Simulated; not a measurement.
## Two states of TiFe$_{2}$Sn

```
CELL_PARAMETERS angstrom
4.43335 0.00000 0.00000
2.13339 3.72931 0.00000
0.00000 0.00000 13.02362
ATOMIC_POSITIONS crystal
Fe 0.43800 0.45951 0.17411
Fe 0.76128 0.80839 0.03090
Ti 0.77032 0.76051 0.24321
Sn 0.10848 0.12812 0.10892
```

Method: PBEsol, with U_eff = 5.58 eV on Fe d, U_eff = 6.45 eV on Ti d (all-electron-ortho-atomic projectors); PAW, plane waves to 420 eV, 5×5×1 (shifted by 0, 0.5, 0 steps) mesh, gaussian occupations (width 0.0671 eV), atoms fixed.

State A: Fe1 up, Fe2 up, Ti3 down (collinear spin). State B: Fe1 up, Fe2 down, Ti3 up (collinear spin).

Problem. Which state is lower, and how do they differ?

Solution. State A is lower by 46.5 meV an atom at zero smearing.

```
state  free energy (meV/atom)  largest moment in a small sphere (μB)  net moment (μB/cell)  gap on mesh (eV)  pressure (GPa)  largest force (eV/Å)
    A                     0.0                                   2.86                  4.00             metal             2.5                  1.60
    B                    46.4                                   2.84                  1.87             metal             3.0                  1.90
```

Origin: a slab in vacuum, so it need not be a known compound. Caveats: the exchange-correlation potential is rough where the density is thin; the k mesh is coarse if the cell is a metal; atoms or cell far from equilibrium; stress is the mean over slab and vacuum.

Run times: of two timed runs behind this (inputs of 4 atoms), the shorter took 2.3 min of wall time and the longer 2.4 min, on one thread (processor not recorded). The program was a development build.
